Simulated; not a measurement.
## Two states of GdRh

```yaml
crystal:
  lattice:
    - [3.56083, -0.01106, -3.31159]
    - [-0.02371, 3.59987, -0.01265]
    - [3.56780, -0.03637, 3.31856]
  atoms:
    - { symbol: Gd, position: [0.98803, 0.00751, 0.00452] }
    - { symbol: Gd, position: [0.50489, 0.99578, 0.50220] }
    - { symbol: Rh, position: [0.02157, 0.49500, 0.50225] }
    - { symbol: Rh, position: [0.49245, 0.50953, 0.99639] }
```

Single point with r2SCAN. Cutoff 500 eV, PAW datasets, 4×5×4 Γ-centred k mesh, gaussian filling (width 0.0165 eV).

State A: Gd1 up, Gd2 down (collinear spin). State B: Gd1 up, Gd2 up (collinear spin).

**Question.** Compare the two self-consistent states.

**Answer.** State B is lower by 12.7 meV an atom at zero smearing.

```json
{"state": "A", "free energy (meV/atom)": "12.7", "largest moment in a small sphere (μB)": "7.05", "net moment (μB/cell)": "0.03", "gap on mesh (eV)": "metal", "pressure (GPa)": "-4.2", "largest force (eV/Å)": "0.39"}
{"state": "B", "free energy (meV/atom)": "0.0", "largest moment in a small sphere (μB)": "7.10", "net moment (μB/cell)": "14.22", "gap on mesh (eV)": "metal", "pressure (GPa)": "-4.1", "largest force (eV/Å)": "0.40"}
```

Origin: a strained cell with displaced atoms, so it need not be a known compound. Caveats: the k mesh is coarse if the cell is a metal; f shells without a U or exact exchange are poorly placed.

Of two timed runs behind this (inputs of 4 atoms), the shorter took 3.6 min of wall time and the longer 4.9 min, on one thread (processor not recorded). The program was a development build.
